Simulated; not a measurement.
CdBr2 built on the CdCl2 prototype, relaxed with r2SCAN+rVV10, was run in a plane-wave code under altered settings. All numbers are computed, without spin polarisation but where a row says otherwise.

```
CELL_PARAMETERS angstrom
1.99076 1.14937 6.28369
-1.99076 1.14937 6.28369
0.00000 -2.29873 6.28369
ATOMIC_POSITIONS crystal
Cd 0.00000 0.00000 0.00000
Br 0.25027 0.25027 0.25027
Br 0.74973 0.74973 0.74973
```

The base run's other keys:
```yaml
kpoints:
  mp_grid: { grid: [6, 6, 6] }
hamiltonian:
  xc: pbe
scf:
  occupations: { method: fixed }
  n_extra_bands: 4
```

It takes 6 iterations with 1701 plane waves at 420 eV and 32 k points, and leaves a mean stress of +2.25 GPa. The gap over this mesh is 2.810 eV. It ran on 4 threads of AMD EPYC 7R13 Processor (Zen 3), with other jobs on the host.

Outcomes, with energy and stress as changes against the base:

| setting | outcome | ΔF (meV/atom) | Δ mean stress (GPa) | gap on the mesh (eV) | iterations | wall time |
| --- | --- | --- | --- | --- | --- | --- |
| scf.convergence.dr2_threshold: 0.0 | refused | – | – | – | – | 0.02 s |
| kpoints.mp_grid.shift: [0, 0, 0.5] | converged, warned | -0.2 | 0.00 | 3.160 | 6 | 1.7 s |
| scf.mixing.preconditioner: resta | converged | 0.0 | 0.00 | 2.810 | 6 | 1 s |
| scf.mixing.beta: 1.0 | converged | 0.0 | 0.00 | 2.810 | 6 | 1 s |
| scf.occupations: fermi_dirac 0.2 | converged | 0.0 | 0.00 | 2.810 | 6 | 1.1 s |
| scf.occupations: methfessel_paxton 0.5 | converged | 0.0 | 0.00 | 2.810 | 6 | 1.2 s |
| scf.occupations: fermi_dirac 0.001 | converged | 0.0 | 0.00 | 2.810 | 6 | 1.1 s |
| hamiltonian.dispersion: d2 | refused | – | – | – | – | 0.02 s |
| scf.max_iter: 5 | not converged | – | – | – | 5 | 0.97 s |
| scf.mixing.beta: 1.9 | refused | – | – | – | – | 0.03 s |
| kpoints.mp_grid.grid: [2, 2, 2] | converged | +224 | +2.66 | 2.790 | 7 | 0.44 s |
| scf.occupations: methfessel_paxton 0.05 | converged | 0.0 | 0.00 | 2.810 | 6 | 1.1 s |
| hamiltonian.xc: pbesol | converged | – | -2.65 | 2.675 | 6 | 0.96 s |
| hamiltonian.xc: hse6 | refused | – | – | – | – | 0.02 s |

A dash marks a value that wasn't obtained or can't be compared. Stress is positive in compression. Its mean hides that meshes of lower symmetry stress the axes unequally. The base took 1.4 s.

- scf.convergence.dr2_threshold: 0.0. It is rejected at once. Error: invalid value for `scf.convergence.dr2_threshold`: must be finite and > 0; got 0 eV
- kpoints.mp_grid.shift: [0, 0, 0.5]. The free energy moves by -0.2 meV an atom, the mean stress by 0.00 GPa and the gap on the mesh by +0.350 eV (to 3.160). The mesh breaks the crystal's symmetry, so the stress, and any force that symmetry no longer fixes, lose it too. The gap changes mostly because other points are sampled; a mesh that misses a band edge overestimates it. Warned: symmetry narrowed by mesh.
- hamiltonian.dispersion: d2. It is rejected at once. Error: YAML parse error: line 14 column 15: hamiltonian.dispersion: `d2` is not `none`, `rvv10`, `d3bj`, `d3bjatm`, `d4` or a map `{method: …, s8: …, a1: …, a2_bohr: …}` (numbers without units, a2 in bohr) or `{method: …, functional: …}`
- scf.max_iter: 5. No converged result was reached. It stopped after 5 iterations; the base needs 6. Nothing that it printed is a property of the solid. Error: did not converge after 5 iterations: dr2 = 1.08e-7 (threshold 1.00e-7), under the density mixer `msr1`, which `scf.mixing.algorithm: auto` chose by the deck's other keys (type `scf.mixing.algorithm: msr1` to keep it) […]
- scf.mixing.beta: 1.9. It is rejected at once. Error: invalid value for `scf.mixing.beta`: must be finite and in (0, 1]; got 1.9
- kpoints.mp_grid.grid: [2, 2, 2]. The free energy moves by +224 meV an atom, the mean stress by +2.66 GPa and the gap on the mesh by -0.020 eV (to 2.790). The mesh is too coarse.
- hamiltonian.xc: pbesol. The mean stress moves by -2.65 GPa and the gap on the mesh by -0.135 eV (to 2.675). It's another functional on the same cell, so totals aren't comparable.
- hamiltonian.xc: hse6. The program doesn't start. Error: YAML parse error: line 13 column 7: hamiltonian.xc: unknown variant `hse6`, expected one of […]

Within 1 meV an atom, 0.1 GPa and 0.005 eV of the base stay: scf.mixing.preconditioner: resta; scf.mixing.beta: 1.0; scf.occupations: fermi_dirac 0.2; scf.occupations: methfessel_paxton 0.5; scf.occupations: fermi_dirac 0.001; scf.occupations: methfessel_paxton 0.05.

The runs are scalar-relativistic, without spin-orbit coupling.
